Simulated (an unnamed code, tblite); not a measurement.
AlP: GFN2-xTB, run from Python

These are simulated results from tblite 0.8.0, not measurements. The cell was built from a prototype and was relaxed with r2SCAN in plane waves (unnamed code). Not every such cell is a known phase. All runs are without spin polarisation.

The symmetry is P6_3mc (No. 186, hexagonal); conventional cell a = 3.867 Å, c = 6.352 Å, 20.56 Å³ an atom. Al is surrounded by 4 P at 2.37–2.38 Å; P is surrounded by 4 Al at 2.37–2.38 Å.

tblite solves periodic systems at the zone centre alone, so the script builds a cluster of 3×3×2 conventional cells (72 atoms), which folds in a coarse mesh of k points.

Input script:

```python
import json
from ase import Atoms
from ase.build import make_supercell
from ase.units import Bohr, GPa, Hartree
from tblite.interface import Calculator

atoms = Atoms(['Al', 'Al', 'P', 'P'],
              cell=[[3.866567, 0.0, 0.0], [-1.933284, 3.348546, 0.0], [0.0, 0.0, 6.352113]],
              scaled_positions=[[0.333333, 0.666667, 0.000164], [0.666667, 0.333333, 0.500164], [0.333333, 0.666667, 0.374836], [0.666667, 0.333333, 0.874836]],
              pbc=True)
cluster = make_supercell(atoms, [[3, 0, 0], [0, 3, 0], [0, 0, 2]])
calc = Calculator('GFN2-xTB', cluster.numbers, cluster.positions / Bohr, lattice=cluster.cell[:] / Bohr, periodic=cluster.pbc)
calc.set('temperature', 0.02 / Hartree)
calc.set('max-iter', 150)
res = calc.singlepoint()
levels = res.get('orbital-energies') * Hartree
nv = round(res.get('orbital-occupations').sum() / 2)
cells = len(cluster) // len(atoms)
out = {'energy_per_cell': res.get('energy') * Hartree / cells, 'homo': levels[nv - 1], 'lumo': levels[nv],
       'stress': (-res.get('virial') * Hartree / cluster.get_volume() / GPa).tolist(), 'charges': res.get('charges')[:len(atoms)].tolist(), 'electrons': 2 * nv / cells}
json.dump(out, open('results.json', 'w'))
for key, value in out.items():
    print(key, value)
```

Command: `python run.py`.

Output:

```
------------------------------------------------------------
  cycle        total energy    energy error   density error
------------------------------------------------------------
      1     -127.0886984719  -1.2805988E+02   3.6875328E-01
      2     -130.5500711127  -3.4613726E+00   2.1410091E-01
      3     -131.0582651794  -5.0819407E-01   9.1364134E-02
      4     -131.2047632946  -1.4649812E-01   4.5544249E-02
      5     -129.8404547503   1.3643085E+00   1.3593837E-01
      6     -131.3003415667  -1.4598868E+00   1.0414640E-02
      7     -131.2869693311   1.3372236E-02   1.6377639E-02
      8     -131.3028526894  -1.5883358E-02   5.1458943E-03
      9     -131.3035728151  -7.2012569E-04   2.4936053E-03
     10     -131.3016530278   1.9197873E-03   5.1339074E-03
     11     -131.3038894945  -2.2364667E-03   4.6253061E-04
     12     -131.3038789934   1.0501153E-05   5.7405640E-04
     13     -131.3038987299  -1.9736493E-05   2.9782520E-04
     14     -131.3039039748  -5.2449208E-06   1.6027768E-04
     15     -131.3039061315  -2.1567086E-06   7.5763425E-06
     16     -131.3039061242   7.2572561E-09   1.1694602E-05
------------------------------------------------------------

energy_per_cell -198.49784866965788
homo -10.582174575965142
lumo -7.990652374732587
stress [[2.7543283327593153, 0.00013840106657181836, 3.578147800557394e-08], [0.00013840106657178714, 2.7544058443932227, -2.0658978545945067e-08], [3.578147797132787e-08, -2.0658978408985087e-08, 0.7878710643693709]]
charges [0.4150895860450865, 0.4151319815418172, -0.41515187685354343, -0.41513204407140447]
electrons 16.0
```

The cycle table is in hartree for the whole cluster, and the lines after it are in eV (the energy for one cell). The printed stress is in GPa and positive in compression, and the pressure is its mean diagonal.

GFN2-xTB gives a gap of 2.59 eV. On the same cell, plane-wave PBE (unnamed code, 12×12×4 k points and the special points) gives a gap of 1.95 eV and r2SCAN a gap of 2.30 eV; on shared hosts these took about 6.6 and 16 core-seconds on the 4-atom cell. Semilocal gaps usually lie below measured ones. xTB was fitted to molecules, so gaps, charges and pressures of solids can be far off, and the gap also depends on the size of the cluster.

The same script was run on cells scaled at fixed shape and fractional coordinates:

```json
{"volume (Å³/atom)": "18.09", "energy (meV/atom)": "135.0", "pressure (GPa, positive in compression)": "17.28", "gap (eV)": "2.35"}
{"volume (Å³/atom)": "19.33", "energy (meV/atom)": "38.5", "pressure (GPa, positive in compression)": "8.27", "gap (eV)": "2.49"}
{"volume (Å³/atom)": "20.56", "energy (meV/atom)": "0.0", "pressure (GPa, positive in compression)": "2.10", "gap (eV)": "2.59"}
{"volume (Å³/atom)": "21.79", "energy (meV/atom)": "2.0", "pressure (GPa, positive in compression)": "-2.33", "gap (eV)": "2.67"}
{"volume (Å³/atom)": "23.03", "energy (meV/atom)": "32.4", "pressure (GPa, positive in compression)": "-5.41", "gap (eV)": "2.74"}
```

A Birch-Murnaghan fit puts the minimum at 21.09 Å³/atom, 2.6 % above the given cell, with a bulk modulus of 76.5 GPa at fixed shape.

xTB was fitted mostly to molecules, and a small cluster samples few k points, so gaps, pressures and kinks along a curve can be far from a solid's.
